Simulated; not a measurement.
Level of theory: DFT PBE, scalar-relativistic, plane waves, PAW. Settings: cutoff 420 eV, Γ-centred meshes spaced at most about 0.3 Å⁻¹, and about 0.25 Å⁻¹ or finer for metals (2π included), Gaussian smearing. No spin polarisation.

Each guess is relaxed in cell and atoms at zero pressure, on a coarse mesh first where it starts far from rest and then on a converged one. The steps can't lower the symmetry of the start, but it can rise. Energies are static (0 K, no zero-point motion).

Two unrelaxed guesses for NaLu:

A.

```yaml
crystal:
  lattice:
    - [3.58407, 0.00000, 0.00000]
    - [0.00000, 3.58407, 0.00000]
    - [0.00000, 0.00000, 3.58407]
  atoms:
    - { symbol: Na, position: [0.00000, 0.00000, 0.00000] }
    - { symbol: Lu, position: [0.50000, 0.50000, 0.50000] }
```

B.

```yaml
crystal:
  lattice:
    - [0.00000, 2.81788, 2.81788]
    - [2.81788, 0.00000, 2.81788]
    - [2.81788, 2.81788, 0.00000]
  atoms:
    - { symbol: Na, position: [0.50000, 0.50000, 0.50000] }
    - { symbol: Lu, position: [0.00000, 0.00000, 0.00000] }
```

Question: Which guess leads to the lower structure, and by how much?

Answer: A ends lower, by 0.38 eV/atom. A: Pm-3m at 23.0 Å³/atom → Pm-3m (caesium chloride type) at 30.6 Å³/atom; B: Fm-3m at 22.4 Å³/atom → Fm-3m (rock salt type) at 32.1 Å³/atom. Counting all near atoms (those within 1.25 times the shortest distance at each site; a plus sign parts nearer from farther groups), the end of A has Na 8+6, Lu 8+6 and the end of B has Na 6, Lu 6. End of A. Conventional cell: a = 3.942 Å. Around Na lie 8 Lu at 3.41 Å and 6 Na at 3.94 Å; Lu is surrounded by 8 Na at 3.41 Å and 6 Lu at 3.94 Å. End of B. Conventional cell: a = 6.359 Å. Na is surrounded by 6 Lu at 3.18 Å; Lu is surrounded by 6 Na at 3.18 Å.

Ends held by symmetry can be saddle points. Even the lowest of the cells shown lies +0.51 eV/atom against the elements. Some structure types and database cells were kept out of the candidates from the start, so a known form may be missing.
